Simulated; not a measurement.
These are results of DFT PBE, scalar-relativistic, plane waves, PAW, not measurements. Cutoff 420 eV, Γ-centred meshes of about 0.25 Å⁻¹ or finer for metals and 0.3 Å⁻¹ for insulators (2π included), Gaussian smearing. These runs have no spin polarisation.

All energies are static (0 K, no zero-point motion).

Compare these two cells of Ti2BiO3, each relaxed at this level.

A.

```cif
data_structure
_symmetry_space_group_name_H-M 'P-4m2'
_symmetry_Int_Tables_number 115
_cell_length_a 3.5806
_cell_length_b 3.5806
_cell_length_c 7.2770
_cell_angle_alpha 90.000
_cell_angle_beta 90.000
_cell_angle_gamma 90.000
_cell_volume 93.29
loop_
_atom_site_label
_atom_site_type_symbol
_atom_site_symmetry_multiplicity
_atom_site_Wyckoff_symbol
_atom_site_fract_x
_atom_site_fract_y
_atom_site_fract_z
_atom_site_occupancy
Ti1 Ti 2 g 0.50000 0.00000 0.15111 1
Bi1 Bi 1 c 0.50000 0.50000 0.50000 1
O1 O 2 e 0.00000 0.00000 0.19848 1
O2 O 1 b 0.50000 0.50000 0.00000 1
```

B.

```cif
data_structure
_symmetry_space_group_name_H-M 'P-3m1'
_symmetry_Int_Tables_number 164
_cell_length_a 3.1144
_cell_length_b 3.1144
_cell_length_c 12.1412
_cell_angle_alpha 90.000
_cell_angle_beta 90.000
_cell_angle_gamma 120.000
_cell_volume 101.99
loop_
_atom_site_label
_atom_site_type_symbol
_atom_site_symmetry_multiplicity
_atom_site_Wyckoff_symbol
_atom_site_fract_x
_atom_site_fract_y
_atom_site_fract_z
_atom_site_occupancy
Ti1 Ti 2 d 0.66667 0.33333 0.10388 1
Bi1 Bi 1 b 0.00000 0.00000 0.50000 1
O1 O 1 a 0.00000 0.00000 0.00000 1
O2 O 2 d 0.66667 0.33333 0.82681 1
```

Question: Which is lower in energy, and by how much?

Answer: B is lower, by 13 meV/atom. A has space group P-4m2 (No. 115), 15.5 Å³/atom and no gap on its mesh; B has space group P-3m1 (No. 164), 17.0 Å³/atom and no gap. Counting O atoms around Bi and Ti (those within 1.25 times the shortest such distance or 1.15 times the sum of covalent radii; a plus sign parts nearer from farther groups; the shortest distance is added where it is long for a bond), A has Ti 2+2, Bi 10 from 3.4 Å and B has Ti 3+3, Bi 6+6 from 4.4 Å. In A, Ti is surrounded by 2 O at 1.82 Å, 2 O at 2.10 Å, 2 Bi at 3.11 Å and 2 O at 3.11 Å; Bi has 4 Ti at 3.11 Å and 8 O at 3.35 Å; O on a site of symmetry 2mm is surrounded by 2 Ti at 1.82 Å, 5 O at 2.89–2.91 Å, 2 Ti at 3.11 Å and 4 Bi at 3.35 Å; 1 more site not described. In B, Ti has 3 O at 1.99 Å and 3 O at 2.20 Å; around Bi lie 6 Bi at 3.11 Å; O on a site of symmetry -3m has 6 Ti at 2.20 Å; 1 more site not described. Both come from trial cells of a structure search.

For metals, differences of a few meV/atom aren't resolved. Weakly bound directions are ill-defined at this level, which has no dispersion term (P-3m1), and this can change margins and order among such cells. Spin–orbit coupling, which can matter for Bi, is left out. In such compounds of Ti a zero gap at this level may well be an artefact, since no Hubbard U is applied. In P-4m2, P-3m1 an odd number of electrons in the primitive cell allows no gap without spin; a larger cell or a magnetic state could open one. Trial moments fell under 0.15 μB along the way in P-4m2; another start might hold them. B has imaginary phonons (to 195i cm⁻¹), so it is a saddle point at this level. Other cells relaxed within their symmetry can be saddle points.

Wall time of the runs, where recorded: PBE cell relaxation (3 runs, 6 atoms), 47 to 86 s each on one thread; PBE phonon run, 7.4 min on 3 threads. They ran on Intel Xeon 6975P-C (Granite Rapids). Launch command of the longest: `dft run input.yaml --threads 3 --pin off --max-ram 7680MiB --backend cpu --events-out ev --progress --plain --runs-dir out`. Each time covers all that its run computed. The hosts were shared, so the times are rough. The program was a development build.
